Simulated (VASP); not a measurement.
**AlP: single point with LDA**

The system is AlP, a slab with vacuum.

```
Al P
1.0
     3.96400    0.00000    0.00000
    -1.98200    3.43292    0.00000
     0.00000    0.00000   28.00000
Al P
1 1
Direct
  0.33333 0.66667 0.51786
  0.66667 0.33333 0.48214
```

The cell was built by a generator and needn't be a form met in nature.

| Item | Value |
| --- | --- |
| Program | VASP 6.6.1 |
| Task | single point |
| Functional | LDA |
| Potentials or basis | VASP PAW LDA potentials, release 64 (Al, P) |
| Cutoff | 520 eV |
| k mesh | 9 × 9 × 1 |
| Occupations | gaussian, width 0.02 eV |
| Spin | no spin polarisation |
| Dipole correction | yes |
| Further INCAR settings | ALGO = Fast; EDIFF = 1e-07; NBANDS = 11 |

The largest force is 2.597 eV/Å and the band gap on the k mesh is 0.86 eV, indirect (least direct gap 1.10 eV).

Forces in eV/Å, atoms in the order of the input:
```
Al   0.000  0.000 -2.597
P    0.000  0.000  2.597
```

Levels at points of the mesh, in eV from the valence-band top:
| k point | band 1 | band 2 | band 3 | band 4 | band 5 | band 6 | band 7 | band 8 | band 9 |
| --- | --- | --- | --- | --- | --- | --- | --- | --- | --- |
| (0.00, 0.00, 0.00) | -10.02 | -3.10 | 0.00 | 0.00 | 1.10 | 3.02 | 3.86 | 4.33 | 4.87 |

It took 2.1 min on 1 thread of Intel(R) Xeon(R) Platinum 8488C (Sapphire Rapids), on a shared host, peak memory 0.34 GiB.

A hybrid or GW would open this gap; LDA tends to underestimate it.
